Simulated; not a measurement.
17O NMR of the central transition in K2CO3 at a changed volume

Cell: a COD entry, relaxed with PBE at fixed cell and then changed (volume scaled by 1.04).

```cif
data_K2CO3
_symmetry_space_group_name_H-M 'C2/c'
_symmetry_Int_Tables_number 15
_cell_length_a 5.7497
_cell_length_b 10.0505
_cell_length_c 7.1104
_cell_angle_alpha 90.000
_cell_angle_beta 96.800
_cell_angle_gamma 90.000
loop_
_atom_site_label
_atom_site_type_symbol
_atom_site_symmetry_multiplicity
_atom_site_Wyckoff_symbol
_atom_site_fract_x
_atom_site_fract_y
_atom_site_fract_z
K1 K 4 e 0.5000 0.8346 0.7500
K3 K 4 a 0.0000 0.0000 0.0000
C C 4 e 0.5000 0.8329 0.2500
O7 O 4 e 0.5000 0.7019 0.2500
O9 O 8 f 0.6830 0.8982 0.2027
```

One atom of each set is listed; the run and its k-mesh use a cell of 12 atoms with edges of 5.79, 5.79, 7.11 Å.

The numbers come from a DFT calculation (PBE, plane waves and PAW, scalar-relativistic, 420 eV cutoff, Γ-centred 4×4×3 k-points, Fermi–Dirac smearing 0.02 eV).

17O has I = 5/2 and Q = -25.58 mb (Pyykkö 2018); at 14.1 T its Larmor frequency is ν₀ = 81.4 MHz. Only the quadrupole interaction is simulated: positions count from each site's isotropic chemical shift, and J coupling is left out, as are shift anisotropy and dipolar coupling, which fast spinning averages.

**Question.** What does the 17O spectrum (fast magic-angle spinning) show for each site?

**Answer.** 

```
site                             first shell  C_Q (MHz)     η  P_Q (MHz)  δ_QIS (ppm)  breadth (kHz)
  O7  1 C at 1.32 Å; also 4 K at 2.70–2.90 Å      -7.53  0.98       8.65        -67.8           12.1
  O9  1 C at 1.32 Å; also 5 K at 2.66–3.33 Å      -7.54  0.98       8.65        -67.7           12.1
```

δ_QIS = −(ν_Q²/30ν₀²)[I(I+1) − 3/4](1 + η²/3) × 10⁶ ppm with ν_Q = 3|C_Q|/[2I(2I−1)]; it falls as 1/B₀² in ppm, and the breadth as 1/B₀ in kHz.

The broadest static pattern spans 41 kHz. The table holds for spinning faster than that; slower spinning leaves sidebands.

The atoms aren't relaxed in the changed cell (largest force 0.9 eV/Å).

Cost: the run behind this (12 atoms in its input) needed 16 s of wall time on one thread of Arm Neoverse V1. The command was `dft run input.yaml --threads 1 --pin off --max-ram 3072MiB --backend cpu --events-out ev --progress --plain --runs-dir out`. The host was shared with other jobs. The program was a development build.
